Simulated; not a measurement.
# ZnHgTe2: a single-point run

The task is a single-point run on ZnHgTe2. The structure is shown as the input types it. The cell is built on a prototype (ordering on zincblende) and needn't be the phase found in nature.

Method: density functional or hybrid calculation with the settings of its input, plane waves (as first typed).

4 further runs of the same task are left out: 1 for a known fault of the program, 3 that didn't finish.

## Step 1: The structure to begin with

It takes space group P-4m2 (No. 115, tetragonal). The conventional cell has a = 4.471 Å, b = 4.471 Å, c = 6.373 Å, α = 90.00°, β = 90.00°, γ = 90.00°. Zn (site symmetry -4m2) is surrounded by 4 Te at 2.67 Å. Te (site symmetry 2mm) has 2 Zn at 2.67 Å and 2 Hg at 2.83 Å as nearest neighbours. Hg (site symmetry -4m2) has 4 Te at 2.83 Å as nearest neighbours.

Structure file:

```
CELL_PARAMETERS angstrom
4.47117 0.00000 0.00000
0.00000 4.47117 0.00000
0.00000 0.00000 6.37315
ATOMIC_POSITIONS crystal
Zn 0.00000 0.00000 0.00000
Te 0.00000 0.50000 0.22831
Hg 0.50000 0.50000 0.50000
Te 0.50000 0.00000 0.77169
```

## Step 2: Running it

input.yaml

```yaml
crystal:
  lattice:
    - [4.4711742506, 0.0, 0.0]
    - [0.0, 4.4711742506, 0.0]
    - [0.0, 0.0, 6.3731491832]
  atoms:
    - { symbol: Zn, position: [0.0, 0.0, 0.0] }
    - { symbol: Te, position: [0.0, 0.5, 0.2283073839] }
    - { symbol: Hg, position: [0.5, 0.5, 0.5] }
    - { symbol: Te, position: [0.5, 0.0, 0.7716926161] }
kpoints:
  mp_grid: { grid: [4, 4, 4] }
hamiltonian:
  xc: pbe
scf:
  occupations: { method: fermi_dirac, width: 0.02 }
  n_extra_bands: 5
  max_iter: 79
output:
  forces: true
  stress: true
  eigenvalues: true
basis:
  ecutrho_ratio: 2
```

Started as:

```console
$ dft run input.yaml --threads 4 --pin off --max-ram 3686MiB --backend cpu --events-out ev --progress --plain --runs-dir out
```

Q: Will this input give a usable result? If not, why, and what should change?

The program finished normally, with warnings (cutoff below recommended). Its log warns: «basis.ecutrho_ratio = 2 (ecutrho = 840 eV) is below the records' recommended 1680 eV»

The suspect setting: basis.ecutrho_ratio is 2. The density cutoff must be at least four times the energy cutoff of the waves.

Run again and compare: delete basis.ecutrho_ratio (the default then holds).

Of two timed runs behind this (inputs of 4 atoms), the shorter took 2 s of wall time and the longer 2.1 s, on 4 threads of Arm Neoverse V1. Among them: PBE single point, 2.1 s. The hosts were shared with other jobs. The program was a development build.
